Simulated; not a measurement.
Level of theory: DFT PBE, scalar-relativistic, plane waves, PAW. Cutoff 420 eV, Γ-centred meshes of about 0.25 Å⁻¹ or finer for metals and 0.3 Å⁻¹ for insulators (2π included), Gaussian smearing. No spin polarisation.

These are static total energies at zero pressure.

Two relaxed structures of GeMo₃Pt:

A.

```xyz
10
Lattice="3.8972 2.2501 3.0889 -3.8972 2.2501 3.0889 0.0000 -4.5001 3.0889" Properties=species:S:1:pos:R:3 pbc="T T T"
Ge    0.0000    0.0000    2.3167
Ge    0.0000    0.0000    6.9501
Mo    1.2895    2.2501    5.4056
Mo   -2.5934   -0.0083    5.4056
Mo    1.3038   -2.2418    5.4056
Mo   -1.2895   -2.2501    3.8612
Mo    2.5934    0.0083    3.8612
Mo   -1.3038    2.2418    3.8612
Pt    0.0000    0.0000    0.0000
Pt    0.0000    0.0000    4.6334
```

B.

```xyz
10
Lattice="6.3011 0.0000 0.0000 -3.1506 5.4570 0.0000 0.0000 0.0000 4.9182" Properties=species:S:1:pos:R:3 pbc="T T T"
Ge    0.0000    0.0000    0.0000
Ge    0.0000    0.0000    2.4591
Mo    0.0000    2.2197    1.2295
Mo    4.3788    1.1098    3.6886
Mo    1.2283    4.3471    1.2295
Mo    3.1506    3.2373    3.6886
Mo   -1.2283    4.3471    1.2295
Mo    1.9223    1.1098    3.6886
Pt    0.0000    3.6380    3.6886
Pt    3.1506    1.8190    1.2295
```

Problem. Which would you expect to be lower, and how large is the difference?

Solution. B is lower, by 49 meV/atom. A has space group R-3c (No. 167), 16.3 Å³/atom and no gap on its mesh; B has space group P6_3/mmc (No. 194), 16.9 Å³/atom and no gap. Counting Mo or Pt atoms around Ge (for each partner element, those within 1.25 times its shortest distance or 1.15 times the sum of covalent radii, where it is the nearest in units of that sum or under 1.3; a plus sign parts groups by distance over the sum of covalent radii), A has Ge 5+6 and B has Ge 6. B holds Ge–Ge chains (shortest 2.46 Å); in A the shortest Ge–Ge distance is 4.63 Å. The lower one is the more open, so pressure narrows the difference. Even the lower one lies +0.36 eV/atom against the reference forms of the elements (uncorrected), so neither is stable at this level. In A, Ge has 2 Pt at 2.32 Å, 3 Mo at 2.61 Å and 6 Mo at 3.02 Å; Mo has 1 Ge at 2.61 Å, 2 Pt at 2.71 Å, 2 Ge at 3.02 Å and 8 Mo at 3.02–3.09 Å; Pt has 2 Ge at 2.32 Å and 6 Mo at 2.71 Å. In B, Ge has 2 Ge at 2.46 Å and 6 Mo at 2.54 Å; Mo has 2 Mo at 2.46 Å, 2 Ge at 2.54 Å, 2 Pt at 2.84 Å, 2 Pt at 3.18 Å and 4 Mo at 3.31 Å; Pt is surrounded by 6 Mo at 2.84 Å and 6 Mo at 3.18 Å. Both come from trial cells of a structure search, whose lowest cell (P6_3/m, 16.5 Å³/atom) lies 107 meV/atom below the lower of the two.

These runs have no spin–orbit coupling, which can matter for Pt. Trial moments fell under 0.15 μB along the way in R-3c and P6_3/mmc; another start might hold them. With atoms moved at random, B (by 107 meV/atom) fell into a lower structure. A had no clear such test and can be a saddle point. Some types were kept out of the candidates beforehand, so the set may lack a known form.

Wall time of the runs, where recorded: PBE single point (2 runs, 10 atoms), 42 to 46 s each on one thread; PBE cell relaxation (3 runs, 10 atoms), 3.1 to 3.4 min each on one thread; PBE phonon run, 12 min on 3 threads. They ran on Intel Xeon at 2.7 GHz. Launch command of the longest: `dft run input.yaml --threads 3 --pin off --max-ram 7680MiB --backend cpu --events-out ev --progress --plain --runs-dir out`. The times give a sense of scale, and aren't a controlled comparison. The hosts were shared, and the program was a development build.
